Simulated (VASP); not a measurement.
# ZrH (P6/mmm) in VASP: relaxation of cell and atoms with PBE

Aim: the relaxation of cell and atoms of ZrH with PBE.

Everything below comes from runs of VASP 6.6.1. Logs are shortened: lines on timing, memory, paths and dates and some standing lists are left out, and cuts for length are marked.

## Step 1: The crystal as given

The structure is hexagonal, space group P6/mmm (No. 191). Conventional cell: a = 2.454 Å, b = 2.454 Å, c = 4.875 Å, α = 90.00°, β = 90.00°, γ = 120.00°. Zr (site symmetry 6/mmm) is surrounded by 2 H at 2.44 Å and 6 Zr at 2.45 Å. Around H (site symmetry 6/mmm) lie 2 Zr at 2.44 Å and 6 H at 2.45 Å.

The cell was built by a generator and needn't be a form met in nature.

## Step 2: Relaxation of cell and atoms, PBE

The input, INCAR:

```
PREC     = Normal         # precision mode
ENCUT    = 520            # plane-wave cutoff, eV
EDIFF    = 1E-4           # SCF threshold, eV
ISMEAR   = 0              # smearing method
SIGMA    = 0.15           # smearing width, eV
LREAL    = False          # projectors in reciprocal space
LASPH    = True           # aspherical terms in the spheres
NELM     = 60             # most SCF steps
ALGO     = Fast           # electronic algorithm
ISIF     = 3              # what is computed and relaxed
LWAVE    = False          # write WAVECAR
LCHARG   = False          # write CHGCAR
GGA      = PE             # functional
IBRION   = 2              # ionic algorithm
NSW      = 24             # ionic steps
EDIFFG   = -0.08          # ionic threshold
```

The input, KPOINTS:

```
Automatic mesh
0
Gamma
  9 9 4
```

The input, POSCAR:

```
ZrH
1.0
    2.4537683000      0.0000000000      0.0000000000
   -1.2268841500      2.1250256800      0.0000000000
    0.0000000000      0.0000000000      4.8748095100
Zr H
1 1
Direct
    0.0000000000      0.0000000000      0.5000000000
    0.0000000000      0.0000000000      0.0000000000
```

Potentials or basis: VASP PAW PBE potentials, release 64 (Zr_sv, H).

The run is started by

```console
$ cat potpaw_PBE.64/Zr_sv/POTCAR potpaw_PBE.64/H/POTCAR > POTCAR
$ mpirun -np 1 vasp_std > vasp.out
```

OUTCAR:

```text
PREC = Normal
   ENCUT = 520
   EDIFF = 1E-4
   ISMEAR = 0
   LREAL = False
   LASPH = True
   NELM = 60
   ISIF = 3
   GGA = PE
   IBRION = 2
   NSW = 24
   EDIFFG = -0.08

 ion  position               nearest neighbor table
   1  0.000  0.000  0.500-
   2  0.000  0.000  0.000-

  LATTYP: Found a hexagonal cell.
 ALAT       =     2.4537683000
 C/A-ratio  =     1.9866625182

  Lattice vectors:

 A1 = (   2.4537683000,   0.0000000000,   0.0000000000)
 A2 = (  -1.2268841500,   2.1250256800,   0.0000000000)
 A3 = (   0.0000000000,   0.0000000000,   4.8748095100)

Analysis of symmetry for initial positions (statically):
=====================================================================
 Subroutine PRICEL returns:
 Original cell was already a primitive cell.

 Routine SETGRP: Setting up the symmetry group for a
 hexagonal supercell.

 Subroutine GETGRP returns: Found 24 space group operations
 (whereof 24 operations were pure point group operations)
 out of a pool of 24 trial point group operations.

The static configuration has the point symmetry D_6h.

Analysis of symmetry for dynamics (positions and initial velocities):
=====================================================================
 Subroutine PRICEL returns:
 Original cell was already a primitive cell.

 Routine SETGRP: Setting up the symmetry group for a
 hexagonal supercell.

 Subroutine GETGRP returns: Found 24 space group operations
 (whereof 24 operations were pure point group operations)
 out of a pool of 24 trial point group operations.

The dynamic configuration has the point symmetry D_6h.

 Subroutine INISYM returns: Found 24 space group operations
 (whereof 24 operations are pure point group operations),
 and found     1 'primitive' translations

----------------------------------------------------------------------------------------

                                     Primitive cell

  volume of cell :      25.4188

  direct lattice vectors                    reciprocal lattice vectors
     2.453768300  0.000000000  0.000000000     0.407536441  0.235291274  0.000000000
    -1.226884150  2.125025680  0.000000000     0.000000000  0.470582548  0.000000000
     0.000000000  0.000000000  4.874809510     0.000000000  0.000000000  0.205136221

  length of vectors
     2.453768300  2.453768298  4.874809510     0.470582548  0.470582548  0.205136221

  position of ions in fractional coordinates (direct lattice)
     0.000000000  0.000000000  0.500000000
     0.000000000  0.000000000  0.000000000

  ion indices of the primitive-cell ions
   primitive index   ion index
                 1           1
                 2           2

----------------------------------------------------------------------------------------

 KPOINTS: Automatic mesh

Automatic generation of k-mesh.
 Grid dimensions read from file:
 generate k-points for:    9    9    4

 Generating k-lattice:

  Cartesian coordinates                     Fractional coordinates (reciprocal lattice)
     0.045281827  0.026143475  0.000000000     0.111111111  0.000000000  0.000000000
     0.000000000  0.052286950  0.000000000     0.000000000  0.111111111  0.000000000
     0.000000000  0.000000000  0.051284055     0.000000000  0.000000000  0.250000000

  Length of vectors
     0.052286950  0.052286950  0.051284055

  Shift w.r.t. Gamma in fractional coordinates (k-lattice)
     0.000000000  0.000000000  0.000000000

 Subroutine IBZKPT returns following result:
 ===========================================

 Found     36 irreducible k-points:

 Following reciprocal coordinates:
            Coordinates               Weight
  0.000000  0.000000  0.000000      1.000000
  0.111111 -0.000000  0.000000      6.000000
  0.222222 -0.000000  0.000000      6.000000
  0.333333  0.000000  0.000000      6.000000
  0.444444 -0.000000  0.000000      6.000000
  0.111111  0.111111  0.000000      6.000000
[... 16 lines left out ...]
  0.333333  0.222222  0.250000     24.000000
  0.333333  0.333333  0.250000      4.000000
 [... further k-points ...]
   k-points           NKPTS =     36   k-points in BZ     NKDIM =     36   number of bands    NBANDS=     10
   number of dos      NEDOS =    301   number of ions     NIONS =      2
   total plane-waves  NPLWV =   5488
   dimension x,y,z NGX =    14 NGY =   14 NGZ =   28
   dimension x,y,z NGXF=    28 NGYF=   28 NGZF=   56
   ions per type =               1   1
   NGX,Y,Z   is equivalent  to a cutoff of   9.49,  9.49,  9.55 a.u.
   NGXF,Y,Z  is equivalent  to a cutoff of  18.97, 18.97, 19.10 a.u.
 SYSTEM =  unknown system
   PREC   = normal    normal or accurate (medium, high low for compatibility)
   ISTART =      0    job   : 0-new  1-cont  2-samecut
   ICHARG =      2    charge: 1-file 2-atom 10-const
   ISPIN  =      1    spin polarized calculation?
   LNONCOLLINEAR =      F non collinear calculations
   LSORBIT =      F    spin-orbit coupling
   LASPH  =      T    aspherical Exc in radial PAW
   ENCUT  =  520.0 eV  38.22 Ry    6.18 a.u.   4.56  4.56  9.06*2*pi/ulx,y,z
   NELM   =     60;   NELMIN=  2; NELMDL= -5     # of ELM steps
   EDIFF  = 0.1E-03   stopping-criterion for ELM
   LREAL  =      F    real-space projection
   EDIFFG = -.8E-01   stopping-criterion for IOM
   NSW    =     24    number of steps for IOM
   IBRION =      2    ionic relax: 0-MD 1-quasi-New 2-CG
   NFREE  =      1    steps in history (QN), initial steepest desc. (CG)
   ISIF   =      3    stress and relaxation
   ISYM   =      2    0-nonsym 1-usesym 2-fastsym
   POTIM  = 0.5000    time-step for ionic-motion
   TEBEG  =    0.0;   TEEND  =   0.0 temperature during run
   PSTRESS=    0.0 pullay stress
   NELECT =      13.0000    total number of electrons
   NUPDOWN=      -1.0000    fix difference up-down
   EMIN   =  10.00;   EMAX   =-10.00  energy-range for DOS
   EFERMI =   0.00;   METHOD = LEGACY
   ISMEAR =     0;   SIGMA  =   0.15  broadening in eV -4-tet -1-fermi 0-gaus
   EFERMI_NEDOS =   21; number of points for ismear=-14 and -15
   IALGO  =     68    algorithm
   IMIX   =      4    mixing-type and parameters
     AMIX     =   0.40;   BMIX     =  1.00
     AMIX_MAG =   1.60;   BMIX_MAG =  1.00
  volume/ion in A,a.u.               =      12.71        85.77
  Fermi-wavevector in a.u.,A,eV,Ry     =   1.309194  2.474019 23.320251  1.713990
  Thomas-Fermi vector in A             =   2.439810
   LORBIT       =      0    0 simple, 1 ext, 2 COOP (PROOUT), +10 PAW based schemes
   GGA     = PE    functional components
   LHFCALC =     F    Hartree Fock is set to
   AEXX    =    0.0000 exact exchange contribution
   IVDW    =     0    specifies the selected vdW correction
   LEPSILON=     F    determine dielectric tensor
   LRPA    =     F    only Hartree local field effects (RPA)
 conjugate gradient relaxation of ions
 non-spin polarized calculation
 RMM-DIIS sequential band-by-band and
 Gauss-broadening in eV      SIGMA  =   0.15
  energy-cutoff  :      520.00
  volume of cell :       25.42
 maximum number of plane-waves:       702
   NGX =  9   NGY =  9   NGZ = 19

--------------------------------------- Ionic step        1  -------------------------------------------

 number of electron      12.9999997 magnetization

 Free energy of the ion-electron system (eV)
  ---------------------------------------------------
  ext. energy  EPLUGINS =         0.00000000
  ---------------------------------------------------
  free energy    TOTEN  =        -7.90265742 eV

  energy without entropy =       -7.87317921  energy(sigma->0) =       -7.88791832

 E-fermi :   7.0655     XC(G=0): -10.7470

 val. band max:        7.0618153638   @ k =   0.3333   0.2222   0.2500
 cond. band min:       7.0733054669   @ k =   0.1111   0.1111   0.5000
 fundamental gap:      0.0114901030
 Fermi energy:         7.0655445291

 k-point     1 :       0.0000    0.0000    0.0000
  band No.  band energies     occupation
      1     -41.7718      2.00000
      2     -19.5091      2.00000
      3     -16.2810      2.00000
      4     -16.2810      2.00000
      5       0.9963      2.00000
      6       4.8861      2.00000
      7       9.0701      0.00000
      8       9.0701      0.00000
      9      10.3758      0.00000
     10      12.2656      0.00000
[... 287 lines left out ...]
 k-point    24 :       0.3333    0.3333    0.2500
  band No.  band energies     occupation
      1     -40.0149      2.00000
      2     -20.6694      2.00000
      3     -20.6694      2.00000
      4     -18.1108      2.00000
      5       6.7480      1.99724
      6       6.7480      1.99724
      7       7.5281      0.00001
      8       9.7891      0.00000
      9       9.7891      0.00000
     10      13.2398      0.00000

 [... further k-points ...]

------------------------ aborting loop because EDIFF is reached ----------------------------------------

  FORCE on cell =-STRESS in cart. coord.  units (eV):
  Direction    XX          YY          ZZ          XY          YZ          ZX
  --------------------------------------------------------------------------------------
  -------------------------------------------------------------------------------------
  Total       11.8329760     11.8329760     -4.4697493      0.0000000      0.0000000      0.0000000
  in kB      745.8460286    745.8460266   -281.7334147      0.0000000      0.0000000      0.0000000
  external PRESSURE =     403.3195468 kB  Pullay stress =       0.0000000 kB
[... 273 lines left out ...]
  energy  without entropy=      -11.0525279232  energy(sigma->0) =      -11.06030514

--------------------------------------- Ionic step        9  -------------------------------------------

 number of electron      13.0000010 magnetization

 Free energy of the ion-electron system (eV)
  ---------------------------------------------------
  ext. energy  EPLUGINS =         0.00000000
  ---------------------------------------------------
  free energy    TOTEN  =       -11.06910377 eV

  energy without entropy =      -11.05403333  energy(sigma->0) =      -11.06156855

 E-fermi :   5.7129     XC(G=0):  -9.9059

 val. band max:        5.6497126878   @ k =   0.2222   0.1111   0.0000
 cond. band min:       5.7442852142   @ k =   0.2222   0.1111   0.2500
 fundamental gap:      0.0945725264
 Fermi energy:         5.7129275221

 k-point     1 :       0.0000    0.0000    0.0000
  band No.  band energies     occupation
      1     -43.1137      2.00000
      2     -21.0840      2.00000
      3     -20.6761      2.00000
      4     -20.6761      2.00000
      5      -0.8179      2.00000
      6       2.6832      2.00000
      7       6.9582      0.00000
      8       6.9582      0.00000
      9       9.9019      0.00000
     10      12.1951      0.00000
[... 287 lines left out ...]
 k-point    24 :       0.3333    0.3333    0.2500
  band No.  band energies     occupation
      1     -42.9691      2.00000
      2     -21.3061      2.00000
      3     -21.3061      2.00000
      4     -21.0163      2.00000
      5       2.5843      2.00000
      6       5.5515      1.87197
      7       5.5515      1.87196
      8       6.5866      0.00000
      9       6.5866      0.00000
     10      11.5046      0.00000

 [... further k-points ...]

------------------------ aborting loop because EDIFF is reached ----------------------------------------

  FORCE on cell =-STRESS in cart. coord.  units (eV):
  Direction    XX          YY          ZZ          XY          YZ          ZX
  --------------------------------------------------------------------------------------
  -------------------------------------------------------------------------------------
  Total        0.0823744      0.0823744     -0.0220252      0.0000000      0.0000000      0.0000000
  in kB        4.0976039      4.0976038     -1.0956130      0.0000000      0.0000000      0.0000000
  external PRESSURE =       2.3665316 kB  Pullay stress =       0.0000000 kB
[... 17 lines left out ...]
  FREE ENERGIE OF THE ION-ELECTRON SYSTEM (eV)
  ---------------------------------------------------
  free  energy   TOTEN  =       -11.0691037696 eV

  energy  without entropy=      -11.0540333345  energy(sigma->0) =      -11.06156855

 reached required accuracy - stopping structural energy minimisation
```

Run time: 28 s. Hardware: 1 thread of Intel Xeon 6975P-C (Granite Rapids), shared host; peak memory 0.12 GiB.

What came out:

- Free energy: -11.0691 eV
- Relaxed volume: 16.10 Å³/atom
- Relaxed cell: a = 3.125 Å, b = 3.125 Å, c = 3.809 Å, α = 90.00°, β = 90.00°, γ = 120.00°
- Space group after relaxing (to 0.05 Å): P6/mmm (No. 191)
- Energy gained by relaxing: 1583.2 meV/atom
- Ionic steps: 9
- Pressure after relaxing: 0.2 GPa
- Band gap on the k mesh: none (metal or under the smearing width)

Stress tensor (GPa, compression positive):
```
 0.41  0.00  0.00
 0.00  0.41  0.00
 0.00  0.00 -0.11
```

Step by step:
```tsv
step	energy change (eV)	largest force (eV/Å)	pressure (GPa)	volume (Å³)
1	0.0000	0.0000	40.33	25.42
2	-2.7933	0.0000	-7.94	37.47
3	-2.8085	0.0000	-8.43	38.00
4	-2.8234	0.0000	-9.47	39.04
5	-2.8178	0.0000	-9.07	38.47
6	-3.1423	0.0000	-1.78	33.77
7	-3.1449	0.0000	-2.54	34.07
8	-3.1654	0.0000	-0.92	32.77
9	-3.1664	0.0000	0.24	32.21
```

Final structure:
```
CELL_PARAMETERS angstrom
3.12466 0.00000 0.00000
-1.56233 2.70604 0.00000
0.00000 0.00000 3.80922
ATOMIC_POSITIONS crystal
Zr 0.00000 0.00000 0.50000
H 0.00000 0.00000 0.00000
```

Caveat: the volume moved by over 15 % at a fixed basis, so the end points are rough; the relaxation stopped at a loose force limit of 0.08 eV/Å, so its end isn't a converged minimum.
